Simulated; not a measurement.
# TlSbSe2: reading a single point

```
CELL_PARAMETERS angstrom
2.11198 3.65805 0.00000
-2.11198 3.65805 0.00000
0.00000 -2.43870 7.41476
ATOMIC_POSITIONS crystal
Se 0.24300 0.24300 0.72900
Se 0.75700 0.75700 0.27100
Sb 0.50000 0.50000 0.50000
Tl 0.00000 0.00000 0.00000
```

Level: r2SCAN, no spin polarisation; 500 eV; 7×7×7 Γ-centred mesh; fermi-dirac occupations (width 0.0157 eV); the program, fixed geometry.

Q: Is it stable against the elements?

A: -0.36 eV an atom against the elements' usual phases (free molecules for gases, crystals otherwise, with no correction for O₂ or N₂), so it is bound against them; other compounds may still compete. Relaxing would lower it.

Q: Is the cell too large or too small?

A: The pressure is -1.0 GPa (compression positive), so with the atoms held at these fractions the cell would first shrink.

Q: What is the character of the valence top and the conduction bottom?

A: Within 0.7 eV of the edges, the states project mainly on Se p (54 %) and Tl s (14 %) below the gap and on Sb p (35 %), Tl p (27 %) and Se p (19 %) above it.

Q: What is the band gap?

A: The gap is 0.15 eV, indirect (the least direct gap found is 0.19 eV).

Origin: a known structure type with other elements, at an estimated volume, so it need not be a known compound. Caveats: no spin-orbit coupling, which can shift this gap by tenths of an eV.

Time and hardware: the run behind this (4 atoms in its input) took 57 s of wall time on one thread (processor not recorded). The program was a development build.
